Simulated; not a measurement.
TiTl3: from a trial structure to a relaxed crystal

All numbers below come from an electronic-structure code, DFT PBE, scalar-relativistic, plane waves, PAW. Cutoff 420 eV, Γ-centred k mesh, Gaussian smearing, no spin polarisation in the final step.

TiTl3 was placed on the A15 structure type (Pm-3n, No. 223), with Ti in place of Si, Tl in place of Cr, at a guessed volume.

```yaml
crystal:
  lattice:
    - [5.95336, 0.00000, 0.00000]
    - [0.00000, 5.95336, 0.00000]
    - [0.00000, 0.00000, 5.95336]
  atoms:
    - { symbol: Ti, position: [0.00000, 0.00000, 0.00000] }
    - { symbol: Ti, position: [0.50000, 0.50000, 0.50000] }
    - { symbol: Tl, position: [0.00000, 0.50000, 0.25000] }
    - { symbol: Tl, position: [0.00000, 0.50000, 0.75000] }
    - { symbol: Tl, position: [0.25000, 0.00000, 0.50000] }
    - { symbol: Tl, position: [0.75000, 0.00000, 0.50000] }
    - { symbol: Tl, position: [0.50000, 0.75000, 0.00000] }
    - { symbol: Tl, position: [0.50000, 0.25000, 0.00000] }
```

Cell and atoms relax at zero pressure; the relaxation can't lower the symmetry of the start.

Formation energies are uncorrected and refer to the elements' standard structures at the same level.

Question: Describe the relaxed structure.

Answer: It keeps Pm-3n (No. 223). The result has the A15 structure. Conventional cell: a = 5.877 Å. Ti is coordinated by 12 Tl at 3.29 Å; Tl is coordinated by 2 Tl at 2.94 Å, 4 Ti at 3.29 Å and 8 Tl at 3.60 Å.

```xyz
8
Lattice="5.8770 0.0000 0.0000 0.0000 5.8770 0.0000 0.0000 0.0000 5.8770" Properties=species:S:1:pos:R:3 pbc="T T T"
Ti    0.0000    0.0000    0.0000
Ti    2.9385    2.9385    2.9385
Tl    0.0000    2.9385    1.4692
Tl    0.0000    2.9385    4.4077
Tl    1.4692    0.0000    2.9385
Tl    4.4077    0.0000    2.9385
Tl    2.9385    4.4077    0.0000
Tl    2.9385    1.4692    0.0000
```

Question: What are its volume, energy, density and gap?

Answer: The volume per atom is 25.37 Å³ and the density is 10.81 g/cm³. The energy over the elements is 0.44 eV/atom and the gap on the 6×6×6 mesh is 0 eV (a metal).

The final run used a 6×6×6 mesh on its 8-atom cell and 0.10 eV smearing. The k mesh leaves about 4 meV/atom of noise in metals. Spin–orbit coupling is left out. Symmetry constrained the relaxation, so the result can be a saddle point.

Cost: 2 runs of about 1.2 core-minutes in all, on Arm Neoverse V2 (shared hosts).